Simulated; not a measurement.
MoW: relaxed-ion elastic tensor

These are results of DFT PBE, scalar-relativistic, plane waves, PAW, not measurements. Settings: 420 eV plane-wave cutoff, Γ-centred 12×12×12 mesh, Fermi-Dirac smearing of 0.15 eV. No spin polarisation.

Relaxed structure:
```
Mo W
1.0
     0.00000    3.17298    3.17298
     3.17298    0.00000    3.17298
     3.17298    3.17298    0.00000
Mo W
2 2
Direct
  0.75000 0.75000 0.75000
  0.50000 0.50000 0.50000
  0.25000 0.25000 0.25000
  0.00000 0.00000 0.00000
```

The structure comes from a generated guess, relaxed at this level; another structure or a mixture of phases may lie lower. In a metal, frequencies and elastic constants depend on the k mesh and the smearing, soft modes and shear constants most. Spin–orbit coupling is left out, which matters for heavy elements.

Q: Give the relaxed-ion elastic constants (GPa, Voigt order xx yy zz yz xz xy, on the Cartesian axes of the cell above).

A:
```
484.5 178.1 178.1   0.0   0.0   0.0
178.1 484.5 178.1   0.0   0.0   0.0
178.1 178.1 484.5   0.0   0.0   0.0
  0.0   0.0   0.0 119.3   0.0   0.0
  0.0   0.0   0.0   0.0 119.3   0.0
  0.0   0.0   0.0   0.0   0.0 119.3
```

Q: Is the crystal stable against homogeneous strain?

A: Yes: the least eigenvalue of the tensor is 119.3 GPa.

Q: And the moduli of a polycrystal (Hill averages)?

A: B = 280 GPa, G = 132 GPa, E = 342 GPa, ν = 0.30.

The PBE elastic-constant run behind this (4 atoms in its input) took 9.2 min of wall time on one thread of Intel Xeon at 2.5 GHz (Skylake/Cascade Lake), with a peak memory of 0.79 GiB. Launch command: `dft run input.yaml --threads 1 --pin off --max-ram 2560MiB --backend cpu --events-out ev --progress --plain --runs-dir out`. The host was shared, so the time is rough. The program was a development build.
